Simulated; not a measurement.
The calculation used DFT PBE, scalar-relativistic, plane waves, PAW. Settings: cutoff 420 eV, Γ-centred meshes spaced at most about 0.3 Å⁻¹, and about 0.25 Å⁻¹ or finer for metals (2π included), Gaussian smearing. Spin is collinear in cells that carry moments; the others ran without spin or lost their moments.

These are static total energies at zero pressure.

Compare these two cells of WBr₂F₂, each relaxed at this level.

1. (no moments)

Space group I4/mmm (No. 139). a = 5.603 Å, b = 5.603 Å, c = 6.289 Å, α = 90.00°, β = 90.00°, γ = 90.00°
```json
{"atom": "W", "site": "2a", "symmetry": "4/mmm", "x": "0.0000", "y": "0.0000", "z": "0.0000"}
{"atom": "Br", "site": "4d", "symmetry": "-4m2", "x": "0.0000", "y": "0.5000", "z": "0.2500"}
{"atom": "F", "site": "4e", "symmetry": "4mm", "x": "0.0000", "y": "0.0000", "z": "0.2934"}
```

2. (parallel moments up to 1.3 μB)

Space group P-6m2 (No. 187). a = 4.389 Å, b = 4.389 Å, c = 5.216 Å, α = 90.00°, β = 90.00°, γ = 120.00°
```csv
atom,site,symmetry,x,y,z
W,1e,-6m2,0.6667,0.3333,0.0000
Br,1f,-6m2,0.6667,0.3333,0.5000
Br,1c,-6m2,0.3333,0.6667,0.0000
F,2g,3m.,0.0000,0.0000,0.7826
```

Question: Which form is favoured at zero pressure, and by what margin per atom?

Answer: Cell 1 is lower, by 214 meV/atom. Cell 1 has space group I4/mmm (No. 139), 19.7 Å³/atom and no gap on its mesh; cell 2 has space group P-6m2 (No. 187), 17.4 Å³/atom and no gap. Counting Br or F atoms around W (for each partner element, those within 1.25 times its shortest distance or 1.15 times the sum of covalent radii, where it is the nearest in units of that sum or under 1.3; a plus sign parts groups by distance over the sum of covalent radii), cell 1 has W 2+8 and cell 2 has W 5+6. Their magnetic states differ too. The lower one is the more open, so pressure narrows the difference. Both come from invented guesses. The lowest form computed isn't among them: it has space group P-3m1 (No. 164), 19.7 Å³/atom and lies 8 meV/atom below the best shown.

Spin–orbit coupling, which can matter for W, is left out. A magnetic state wasn't ruled out in cells without spin, among them I4/mmm. The magnetic state reached may not be the lowest. Cells relaxed within their symmetry can be saddle points. Some types were kept out of the candidates beforehand, so the set may lack a known form.
